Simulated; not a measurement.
Relaxed sheet of LaIBr:

```yaml
crystal:
  lattice:
    - [4.14674, 0.00000, 0.00000]
    - [-2.07337, 3.59118, 0.00000]
    - [0.00000, 0.00000, 32.00000]
  periodic: [true, true, false]
  atoms:
    - { symbol: La, position: [0.00000, 0.00000, 0.50264] }
    - { symbol: Br, position: [0.33333, 0.66667, 0.56165] }
    - { symbol: I, position: [0.66667, 0.33333, 0.43571] }
```

These are results of DFT PBE+D3(BJ), scalar-relativistic, plane waves, PAW, not measurements. Settings: cutoff 420 eV, Γ-centred mesh 12×12×1 on the computed 3-atom cell, Gaussian smearing of 0.10 eV; no spin polarisation. The sheet is isolated along c (Coulomb cut-off).

Atoms relax at each strain; gaps are the least on the k mesh and, where one was run, the band path; stress is positive in compression; a small gap beside an unstrained semimetal counts as not resolved, since a crossing can lie between the k points. Unstrained, the gap is none (metal or semimetal) and the thickness 4.030 Å.

Task: How does it respond to biaxial strain?

Result: 
```json
{"strain (%)": "-4", "ΔE (meV/cell)": "54.6", "σxx (N/m)": "1.57", "σyy (N/m)": "1.57", "gap": "none (metal or semimetal)", "thickness (Å)": "4.195"}
{"strain (%)": "-2", "ΔE (meV/cell)": "12.6", "σxx (N/m)": "0.72", "σyy (N/m)": "0.72", "gap": "none (metal or semimetal)", "thickness (Å)": "4.114"}
{"strain (%)": "+2", "ΔE (meV/cell)": "12.5", "σxx (N/m)": "-0.61", "σyy (N/m)": "-0.61", "gap": "none (metal or semimetal)", "thickness (Å)": "3.948"}
{"strain (%)": "+4", "ΔE (meV/cell)": "46.4", "σxx (N/m)": "-1.12", "σyy (N/m)": "-1.12", "gap": "none (metal or semimetal)", "thickness (Å)": "3.866"}
{"strain (%)": "+7", "ΔE (meV/cell)": "130.4", "σxx (N/m)": "-1.67", "σyy (N/m)": "-1.67", "gap": "none (metal or semimetal)", "thickness (Å)": "3.732"}
```

Spin-orbit coupling is left out, which matters for the bands of heavy elements. Spin polarisation was left out, and a magnetic state may lie lower. Empty f levels come out too low without a Hubbard U and can form the conduction band's edge or flat bands above it. The sheet is a generated trial structure of the 1T type, which may not exist.

The stresses at ±2 % give slopes of 33 (xx) and 33 N/m (yy), which are C11 + C12 and C22 + C12 of the sheet. The energy agrees: (ΔE₊ + ΔE₋)/(ε²·A) with A = 14.89 Å² is 68 N/m, against their sum of 67 N/m.

Wall times with 3 atoms in the input, where recorded: PBE+D3(BJ) relaxation (5 runs), 24 to 34 s each; PBE+D3(BJ) cell relaxation, 63 s. They ran on 4 threads of Arm Neoverse V2. Launch command: `dft run input.yaml --threads 4 --pin off --max-ram 10240MiB --backend cpu --events-out ev --progress --plain --runs-dir out`. This isn't a like-for-like benchmark. The hosts were shared with other jobs. The program was a development build.
